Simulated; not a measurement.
input.yaml

```yaml
crystal:
  lattice:
    - [2.4050551337, 0.0, 0.0]
    - [0.0, 2.4050551337, 0.0]
    - [0.0, 0.0, 3.9121789018]
  atoms:
    - { symbol: Fe, position: [1.0, 1.0, 0.0], spin: 2.396, spin_axis: [0, 0, 1] }
    - { symbol: Fe, position: [0.5, 0.5, 0.5], spin: -2.396, spin_axis: [0, 0, 1] }
hamiltonian:
  xc: r2scan
  pseudopotentials:
    kind: paw_fr
    paw:
      Fe: "pseudopotentials/Fe.paw"
basis:
  ecutwfc: 500
  fft_grid_basis: typed
kpoints:
  mp_grid: { grid: [13, 13, 8], shift: [0, 0, 0] }
magnetization:
  noncollinear: true
  spin_orbit: true
scf:
  occupations: { method: fermi_dirac, width: 0.05 }
```

and its output:

```
Engine: dft, x86_64-unknown-linux-gnu
Pseudopotentials: kind: paw_fr
Pseudopotential: Fe, paw_fr, valence charge 16, recommended cutoff 500 eV (meta_gga) 
Functional definition: r2SCAN
  parameter k0 = 0.174
  parameter k1 = 0.065
  parameter a1 = 4.9479
  exchange = r2scan_x(k0 = k0, k1 = k1, a1 = a1)
  correlation = r2scan_c
Crystal: 2 atoms, lattice volume = 22.629 Å³
Basis set: ecut = 500 eV, 579 PW (Γ), exchange–correlation on 72×72×120 points (64 copies of the dense FFT grid, shifted against one another)
Bands: 40, of which v1, the nominal top of the filled ones, is band 32 counted from 1 (31 counted from 0)
Symmetry: 16 space group operations + 16 with time reversal
Magnetic group: BNS 128.410 (UNI 1070), of the structure as read, at distance tolerance 2.8e-5 Å
k-points: 140 of 1352
Projection manifold: j_resolved (fully-relativistic pseudo-atomic orbitals)
Non-local potential: Fe, projectors of the file, l = 0: 3, l = 1: 4, l = 2: 6, l = 3: 2
PAW form: soft (Blöchl's): semilocal exchange-correlation on the pseudo side does not see the compensation charge
PAW frozen core: Fe, regenerated for the run's functional (the file was generated under x = pbe(κ = 0.804, μ = 0.2195149727645171), c = pbe(β = 0.06672455060314922))
PAW one-centre angular grid: Fe, 590 points (default); XC on 224 Gauss nodes
Initial density: superposition of atomic densities (chi_scale 0.1, normalization cell)
Starting moments: Σ|m| = 4.792 μB on 2 of 2 sites
Initial wavefunctions: pseudopotential atomic-orbital guess
Functional: x = r2scan, c = r2scan; τ floored in thin density (d = 2e-4 eV/Å³)
iter 1 solved again at ethr=2.87e-3 eV; its pass at ethr=3.10e-3 eV (dr2=9.18e-1 eV) is discarded
SCF iter   1: F=—  HF=-8968.162001 eV  |F-HF|=—  |Δ(HF+E_count)|=         —  Δρ=8.35e-2  dr2=9.37e-1  dr2_τ=3.05e-2  dr2_m=9.38e-2  ethr=2.87e-3  |M|=7.11e-16 ∫|m|=4.57e0 μB  |m|>n=0.0e0 m-floor=0.0e0 τ_xc=0.0e0  β_m=1.00  ⟨swp⟩=1.0  Hψ=34283  notcnv=0
SCF iter   2: F=—  HF=-8968.329475 eV  |F-HF|=—  |Δ(HF+E_count)|=   1.67e-1  Δρ=3.71e-2  dr2=1.72e-1  dr2_τ=6.00e-3  dr2_m=2.96e-2  ethr=2.87e-3  |M|=1.48e-15 ∫|m|=4.73e0 μB  |m|>n=0.0e0 m-floor=0.0e0 τ_xc=8.0e-3  β_m=1.00  ⟨swp⟩=2.1  Hψ=8951  notcnv=0  κ⁻¹=1.0e0(r=1)
SCF iter   3: F=—  HF=-8968.376247 eV  |F-HF|=—  |Δ(HF+E_count)|=   4.68e-2  Δρ=1.51e-2  dr2=2.44e-2  dr2_τ=5.45e-4  dr2_m=6.65e-3  ethr=5.39e-4  |M|=1.77e-15 ∫|m|=4.81e0 μB  |m|>n=0.0e0 m-floor=0.0e0 τ_xc=8.8e-3  β_m=1.00  ⟨swp⟩=2.7  Hψ=11222  notcnv=0  defer=58  κ⁻¹=8.4e-3(r=2)
SCF iter   4: F=—  HF=-8968.462290 eV  |F-HF|=—  |Δ(HF+E_count)|=   8.60e-2  Δρ=7.32e-3  dr2=4.51e-3  dr2_τ=6.92e-5  dr2_m=2.64e-3  ethr=7.62e-5  |M|=6.24e-16 ∫|m|=4.86e0 μB  |m|>n=0.0e0 m-floor=0.0e0 τ_xc=8.4e-3  β_m=1.00  ⟨swp⟩=2.9  Hψ=11633  notcnv=0  defer=62  κ⁻¹=4.1e-4(r=3)
SCF iter   5: F=—  HF=-8968.533692 eV  |F-HF|=—  |Δ(HF+E_count)|=   7.14e-2  Δρ=3.52e-3  dr2=6.69e-5  dr2_τ=2.74e-5  dr2_m=6.44e-4  ethr=1.41e-5  |M|=1.09e-15 ∫|m|=4.89e0 μB  |m|>n=0.0e0 m-floor=0.0e0 τ_xc=7.9e-3  β_m=1.00  ⟨swp⟩=2.1  Hψ=11160  notcnv=0  defer=64  κ⁻¹=1.1e-5(r=4)
SCF iter   6: F=—  HF=-8968.581338 eV  |F-HF|=—  |Δ(HF+E_count)|=   4.76e-2  Δρ=3.25e-3  dr2=5.05e-4  dr2_τ=6.79e-6  dr2_m=5.48e-4  ethr=2.09e-7  |M|=8.89e-16 ∫|m|=4.91e0 μB  |m|>n=0.0e0 m-floor=0.0e0 τ_xc=7.4e-3  β_m=0.30  ⟨swp⟩=3.0  Hψ=14610  notcnv=0  defer=64
Mixer restart at iter 6: flushing history
spin-set hold released at iteration 6 (site moments contracting): the magnetisation degrees of freedom join the quasi-Newton model from the next iteration; the mixer history was flushed
SCF iter   7: F=—  HF=-8968.612775 eV  |F-HF|=—  |Δ(HF+E_count)|=   3.14e-2  Δρ=3.98e-3  dr2=4.86e-5  dr2_τ=1.25e-5  dr2_m=8.23e-4  ethr=2.09e-7  |M|=1.35e-15 ∫|m|=4.92e0 μB  |m|>n=0.0e0 m-floor=0.0e0 τ_xc=6.9e-3  β_m=0.30  ⟨swp⟩=2.5  Hψ=11200  notcnv=0  defer=58  κ⁻¹=1.0e0(r=1)
SCF iter   8: F=—  HF=-8968.626418 eV  |F-HF|=—  |Δ(HF+E_count)|=   1.36e-2  Δρ=4.27e-3  dr2=3.93e-5  dr2_τ=1.42e-5  dr2_m=9.47e-4  ethr=1.52e-7  |M|=6.58e-16 ∫|m|=4.93e0 μB  |m|>n=0.0e0 m-floor=0.0e0 τ_xc=6.7e-3  β_m=0.30  ⟨swp⟩=2.1  Hψ=10340  notcnv=0  defer=56  κ⁻¹=1.4e-2(r=2)
SCF iter   9: F=—  HF=-8968.453283 eV  |F-HF|=—  |Δ(HF+E_count)|=   1.73e-1  Δρ=4.61e-3  dr2=7.03e-4  dr2_τ=1.62e-5  dr2_m=1.10e-3  ethr=1.23e-7  |M|=1.12e-15 ∫|m|=4.85e0 μB  |m|>n=0.0e0 m-floor=0.0e0 τ_xc=8.5e-3  β_m=0.30  ⟨swp⟩=3.5  Hψ=16318  notcnv=0  defer=72  κ⁻¹=3.3e-3(r=3)
SCF iter  10: F=—  HF=-8968.648380 eV  |F-HF|=—  |Δ(HF+E_count)|=   1.95e-1  Δρ=4.80e-4  dr2=1.19e-5  dr2_τ=1.94e-6  dr2_m=1.19e-5  ethr=1.23e-7  |M|=1.51e-15 ∫|m|=4.99e0 μB  |m|>n=0.0e0 m-floor=0.0e0 τ_xc=6.5e-3  β_m=0.30  ⟨swp⟩=4.0  Hψ=18264  notcnv=0  defer=88  κ⁻¹=3.8e-4(r=4)
SCF iter  11: F=—  HF=-8968.647841 eV  |F-HF|=—  |Δ(HF+E_count)|=   5.39e-4  Δρ=5.25e-4  dr2=1.04e-5  dr2_τ=1.46e-7  dr2_m=1.43e-5  ethr=3.73e-8  |M|=1.36e-15 ∫|m|=4.98e0 μB  |m|>n=0.0e0 m-floor=0.0e0 τ_xc=6.4e-3  β_m=0.30  ⟨swp⟩=2.1  Hψ=10770  notcnv=0  defer=90  κ⁻¹=3.1e-4(r=5)
SCF iter  12: F=—  HF=-8968.648961 eV  |F-HF|=—  |Δ(HF+E_count)|=   1.12e-3  Δρ=6.76e-5  dr2=2.42e-7  dr2_τ=2.44e-8  dr2_m=2.37e-7  ethr=3.25e-8  |M|=1.51e-15 ∫|m|=4.99e0 μB  |m|>n=0.0e0 m-floor=0.0e0 τ_xc=6.3e-3  β_m=0.30  ⟨swp⟩=3.1  Hψ=12328  notcnv=0  defer=90  κ⁻¹=5.5e-5(r=6)
SCF iter  13: F=—  HF=-8968.648980 eV  |F-HF|=—  |Δ(HF+E_count)|=   1.88e-5  Δρ=6.71e-5  dr2=1.04e-8  dr2_τ=5.08e-9  dr2_m=2.34e-7  ethr=3.13e-10  |M|=9.35e-16 ∫|m|=4.99e0 μB  |m|>n=0.0e0 m-floor=0.0e0 τ_xc=6.3e-3  β_m=0.30  ⟨swp⟩=4.0  Hψ=18726  notcnv=0  κ⁻¹=9.4e-6(r=7)
SCF iter  14: F=—  HF=-8968.648962 eV  |F-HF|=—  |Δ(HF+E_count)|=   1.74e-5  Δρ=6.25e-5  dr2=8.25e-8  dr2_τ=3.41e-9  dr2_m=2.02e-7  ethr=3.26e-11  |M|=1.38e-15 ∫|m|=4.99e0 μB  |m|>n=0.0e0 m-floor=0.0e0 τ_xc=6.3e-3  β_m=0.30  ⟨swp⟩=4.0  Hψ=19433  notcnv=0  κ⁻¹=9.3e-7(r=8)
SCF iter  15: F=—  HF=-8968.648986 eV  |F-HF|=—  |Δ(HF+E_count)|=   2.36e-5  Δρ=3.27e-5  dr2=2.22e-8  dr2_τ=8.35e-10  dr2_m=5.54e-8  ethr=3.26e-11  |M|=1.13e-15 ∫|m|=4.99e0 μB  |m|>n=0.0e0 m-floor=0.0e0 τ_xc=6.3e-3  β_m=0.30  ⟨swp⟩=4.0  Hψ=19735  notcnv=0  κ⁻¹=2.0e-7(r=8)
SCF iter  16: F=—  HF=-8968.648986 eV  |F-HF|=—  |Δ(HF+E_count)|=   3.26e-7  Δρ=8.51e-6  dr2=7.65e-10  dr2_τ=2.62e-10  dr2_m=3.76e-9  ethr=3.26e-11  |M|=9.26e-16 ∫|m|=4.99e0 μB  |m|>n=0.0e0 m-floor=0.0e0 τ_xc=6.3e-3  β_m=0.30  ⟨swp⟩=4.0  Hψ=19568  notcnv=0  κ⁻¹=1.0e-7(r=8)
SCF iter  17: F=-8968.648988 eV  HF=-8968.648988 eV  |F-HF|=7.51e-10  |Δ(HF+E_count)|=   1.55e-6  Δρ=6.69e-6  dr2=1.05e-10  dr2_τ=5.87e-11  dr2_m=2.32e-9  ethr=2.39e-12  |M|=1.21e-15 ∫|m|=4.99e0 μB  |m|>n=0.0e0 m-floor=0.0e0 τ_xc=6.3e-3  ⟨swp⟩=4.1  Hψ=19826  notcnv=0
SCF 1 converged in 17 iterations: F = -8968.648988 eV  dr2 = 1.05e-10
SCF converged after 17 iterations
Stability not checked: this state was not tested for a lower state beside it, because the mixer in use, unlike msr1, does not test its closes by its own steps (another_mixer; see scf.mixing.algorithm and scf.lower_state_search)
Magnetization: |M| = 0.0000 μB,  M = (-0.0000, -0.0000, +0.0000) μB
Absolute magnetization: 4.9943 μB (∫|m|, with the PAW one-centre terms)
  site 0: m = (-0.0000, +0.0000, +2.3929) μB, |m| = 2.3929 μB  (R = 0.99 Å)
  site 1: m = (+0.0000, +0.0000, -2.3929) μB, |m| = 2.3929 μB  (R = 0.99 Å)
Free energy (F): -8968.648988 eV
Harris-Foulkes:  -8968.648988 eV  (|F-HF|=7.51e-10)
Internal energy: -8968.632729 eV  (E = F + TS)
E sigma→0 (E₀):  -8968.640858 eV
Entropy (-TS):   -0.016259 eV (-8.129 meV/atom)
Fermi energy:    18.999623 eV
--- Per-component energies (eV) ---
  E_band       = -468.196984
  E_kinetic    = 699.941717
  E_local      = -4122.007548  (includes V_loc(G=0)·N_el)
  E_nonlocal   = 441.356637
  E_hartree    = 1731.929348
  E_xc         = -227.002746
  E_vxc        = -337.041527  (∫ρ·V_xc dr)
  E_paw        = -2752.511364  (= ΣΔE_a)
  E_vpaw       = -638.593251  (= ΣTr[D̂ρ^β])
  E_aug_tail   = 0.000570  (compensation charges beyond the density's cutoff)
  E_vtau       = 24.287256  (kinetic-family band-sum trace: ∫τ·v_τ [+ j·A + Jᵃ·Aᵃ] dr)
  E_ewald      = -4739.760435
  E_core_change = -0.578908  (= ΣΔE_core)
  E_smearing   = -0.016259  (= −TS)
  E_closure    = -0.000000  (closes the sum)
  Σ components = -8968.648988   (vs F -8968.648988, Δ=0.00e0)
```

Launched by

```sh
dft run input.yaml --threads 1 --pin off --max-ram 3584MiB --backend cpu --events-out ev --progress --plain --runs-dir out
```

On 1 thread of Intel(R) Xeon(R) Platinum 8259CL CPU @ 2.50GHz (Skylake/Cascade Lake) (shared host) this took about 190 s of wall time and 190 s of CPU time.
